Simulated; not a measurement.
The calculation used an electronic-structure code, DFT PBE, scalar-relativistic, plane waves, PAW. All cells share a 420 eV cutoff and Γ-centred k meshes spaced at most about 0.3 Å⁻¹ (about 0.25 or finer for metals, 2π included). No spin polarisation in the final relaxations.

Temperature and zero-point effects are left out. All come from trial cells, and lower structures may exist.

Question: Order these relaxed structures of BiTe3O by energy, lowest first, with the energy over the lowest of them.
A.

Space group P4/mmm (No. 123). a = 3.256 Å, b = 3.256 Å, c = 13.725 Å, α = 90.00°, β = 90.00°, γ = 90.00°
```
atom  site  symmetry       x       y       z
  Bi    1b     4/mmm  0.0000  0.0000  0.5000
  Te    2g       4mm  0.0000  0.0000  0.2700
  Te    1c     4/mmm  0.5000  0.5000  0.0000
   O    1a     4/mmm  0.0000  0.0000  0.0000
```

B.

Space group P4mm (No. 99). a = 3.944 Å, b = 3.944 Å, c = 10.654 Å, α = 90.00°, β = 90.00°, γ = 90.00°
```csv
atom,site,symmetry,x,y,z
Bi,1a,4mm,0.0000,0.0000,0.8361
Te,2c,2mm.,0.5000,0.0000,0.1813
Te,1a,4mm,0.0000,0.0000,0.5656
O,1b,4mm,0.5000,0.5000,0.8438
```

C.

Space group P6/mmm (No. 191). a = 6.564 Å, b = 6.564 Å, c = 4.239 Å, α = 90.00°, β = 90.00°, γ = 120.00°
| atom | site | symmetry | x | y | z |
| --- | --- | --- | --- | --- | --- |
| Bi | 1a | 6/mmm | 0.0000 | 0.0000 | 0.0000 |
| Te | 3f | mmm | 0.5000 | 0.0000 | 0.0000 |
| O | 1b | 6/mmm | 0.0000 | 0.0000 | 0.5000 |

D.

Space group Pm-3m (No. 221). a = 4.978 Å, b = 4.978 Å, c = 4.978 Å, α = 90.00°, β = 90.00°, γ = 90.00°
```tsv
atom	site	symmetry	x	y	z
Bi	1a	m-3m	0.0000	0.0000	0.0000
Te	3c	4/mm.m	0.0000	0.5000	0.5000
O	1b	m-3m	0.5000	0.5000	0.5000
```

Answer: A (0 meV/atom), C (83 meV/atom), D (121 meV/atom), B (214 meV/atom). Forms: A P4/mmm; C P6/mmm; D antiperovskite type, Pm-3m; B P4mm. B holds Te–Te nets (shortest 2.79 Å) (bonds between like non-metal atoms; other contacts aren't counted).

No dispersion correction is applied, so the spacing and binding between layers, chains or molecules are poorly described (P4/mmm, P4mm), and this can change margins and order among such cells. These runs have no spin–orbit coupling, which can matter for Bi and Te. In P4/mmm, P6/mmm, Pm-3m, P4mm an odd number of electrons in the primitive cell allows no gap without spin; a larger cell or a magnetic state could open one. A magnetic state wasn't ruled out in cells without spin, among them P4/mmm, P6/mmm, Pm-3m, P4mm. Cells relaxed within their symmetry can be saddle points. Some structure types and database cells were kept out of the candidates from the start, so a known form may be missing.

Cost: 4 of the runs behind this (PBE cell relaxation; inputs of 5 atoms) took 42 s to 9.5 min of wall time each, on one thread of Arm Neoverse V2. Launch command: `dft run input.yaml --threads 1 --pin off --max-ram 2560MiB --backend cpu --events-out ev --progress --plain --runs-dir out`. The hosts were shared with other jobs. The program was a development build.
